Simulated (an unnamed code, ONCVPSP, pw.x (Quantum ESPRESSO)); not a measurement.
**silicon (Si): does the ONCV potential hold in the solid?**

silicon (Si), optimised norm-conserving Vanderbilt (ONCV), made with ONCVPSP 4.0.1.1 (patched build) (LDA (Perdew-Wang 92), scalar-relativistic). Core [Ne], reference 3s2 3p2. Waves: 3s: rc 1.70 bohr, ncon 4, nbas 7, qcut 3.4 1/bohr, 2 projectors, debl 2.8 Ha; 3p: rc 2.10 bohr, ncon 4, nbas 7, qcut 3.7 1/bohr, 2 projectors, debl 1 Ha; d scattering state at 0.3 Ha: rc 2.10 bohr, ncon 4, nbas 9, qcut 4.9 1/bohr, 2 projectors, debl 3.2 Ha. Local part: polynomial inside 1.35 bohr (lpopt 4, dvloc0 -1 Ha). Core correction: polynomial model core, fcfact 0.55.

Atomic tests: cutoffs needed: 15 Ha and 36 Ha (the cutoffs (Ha) at which the residual kinetic energy of the hardest occupied pseudo-wave falls to 1 and 0.1 mHa per electron) The cutoffs count occupied waves only; projector 2 of the d channel, the hardest unoccupied one, needs 62 Ha at the loose tolerance.; ghost test: no bound ghost flagged; no localised positive-energy state flagged; largest excitation error: +35 meV (all-electron minus pseudo) for 3s1 3p0, out of 4 test configurations.

Crystal test: diamond Si in pw.x 7.5, no spin, 9³ k-points, Fermi–Dirac smearing 0.01 Ry, cutoffs 85/340 Ry. The reference is all-electron LAPW (unnamed code) with the same functional, mesh and smearing; V0 and B0 come from Birch–Murnaghan fits to the pressures at five volumes. Errors are pseudo minus all-electron; Δ is the rms difference of the E(V) curves that follow from these fits, minima aligned, over ±6 % about the mean V0. Mesh and smearing are coarse, so the numbers serve the comparison and aren't converged zero-temperature values; the lattice is a test structure that the element need not adopt.

```json
{"V (Å³/atom)": "18.709", "P all-electron (GPa)": "5.46", "P pseudo (GPa)": "4.99"}
{"V (Å³/atom)": "19.202", "P all-electron (GPa)": "2.53", "P pseudo (GPa)": "2.12"}
{"V (Å³/atom)": "19.694", "P all-electron (GPa)": "-0.03", "P pseudo (GPa)": "-0.41"}
{"V (Å³/atom)": "20.186", "P all-electron (GPa)": "-2.29", "P pseudo (GPa)": "-2.62"}
{"V (Å³/atom)": "20.679", "P all-electron (GPa)": "-4.26", "P pseudo (GPa)": "-4.56"}
```

All-electron: a0 = 5.400 Å (V0 = 19.69 Å³/atom), B0 = 96.2 GPa.

Pseudopotential: mean pressure error (GPa): -0.38; a0 (Å): 5.393; a0 error (%): -0.13; B0 error (%): -0.1; Δ (meV/atom): 1.6.

At the middle volume, how do free energy and pressure move when the wave cutoff is lowered (ecutrho kept at four times it)?

```csv
cutoff (Ry),shift of F (meV/atom),shift of P (GPa)
38,+23.4,-0.03
51,+20.6,-0.12
68,+6.0,-0.20
```

Input at the middle volume:

```
&control
  calculation='scf', prefix='x', pseudo_dir='./', outdir='./tmp', tstress=.true., disk_io='low'
/
&system
  ibrav=0, nat=2, ntyp=1, ecutwfc=85, ecutrho=340, nbnd=11,
  occupations='smearing', smearing='fd', degauss=0.01
/
&electrons
  conv_thr=1e-09, mixing_beta=0.4, electron_maxstep=70
/
ATOMIC_SPECIES
Si 1.0 Si.UPF
CELL_PARAMETERS angstrom
  0.00000000 2.70050288 2.70050288
  2.70050288 0.00000000 2.70050288
  2.70050288 2.70050288 0.00000000
ATOMIC_POSITIONS crystal
Si 0.0000 0.0000 0.0000
Si 0.2500 0.2500 0.2500
K_POINTS automatic
9 9 9 0 0 0
```

```bash
pw.x < Si.scf.in > Si.scf.out
```

Lines of the output:

```
Message from routine setup:
     using ibrav=0 with symmetry is DISCOURAGED, use correct ibrav instead
     lattice parameter (alat)  =       7.2170  a.u.
     unit-cell volume          =     265.8034 (a.u.)^3
     number of electrons       =         8.00
     number of Kohn-Sham states=           11
     kinetic-energy cutoff     =      85.0000  Ry
     charge density cutoff     =     340.0000  Ry
     scf convergence threshold =      1.0E-09
     Exchange-correlation= SLA  PW   NOGX NOGC
     number of k points=    35  Fermi-Dirac smearing, width (Ry)=  0.0100
     iteration #  1     ecut=    85.00 Ry     beta= 0.40
     total energy              =     -21.80748266 Ry
     estimated scf accuracy    <       0.06098675 Ry
     iteration #  2     ecut=    85.00 Ry     beta= 0.40
     total energy              =     -21.80334040 Ry
     estimated scf accuracy    <       0.01560430 Ry
     iteration #  3     ecut=    85.00 Ry     beta= 0.40
     total energy              =     -21.80431227 Ry
     estimated scf accuracy    <       0.00025423 Ry
     iteration #  4     ecut=    85.00 Ry     beta= 0.40
     total energy              =     -21.80433962 Ry
     estimated scf accuracy    <       0.00000438 Ry
     iteration #  5     ecut=    85.00 Ry     beta= 0.40
     total energy              =     -21.80434064 Ry
     estimated scf accuracy    <       0.00000031 Ry
     iteration #  6     ecut=    85.00 Ry     beta= 0.40
     total energy              =     -21.80434065 Ry
     estimated scf accuracy    <       0.00000001 Ry
     iteration #  7     ecut=    85.00 Ry     beta= 0.40
     the Fermi energy is     6.4093 ev
!    total energy              =     -21.80434065 Ry
     estimated scf accuracy    <          4.1E-10 Ry
     smearing contrib. (-TS)   =      -0.00037458 Ry
     The total energy is F=E-TS. E is the sum of the following terms:
     one-electron contribution =       5.16944242 Ry
     hartree contribution      =       1.08031811 Ry
     xc contribution           =     -11.16460103 Ry
     ewald contribution        =     -16.88912557 Ry
     convergence has been achieved in   7 iterations
          total   stress  (Ry/bohr**3)                   (kbar)     P=       -4.07
```

The run at the middle volume (35 k-points, 7 iterations) took about 36 s on one core of a shared host (Neoverse-N1, 64 threads, 124 GiB, load 46).
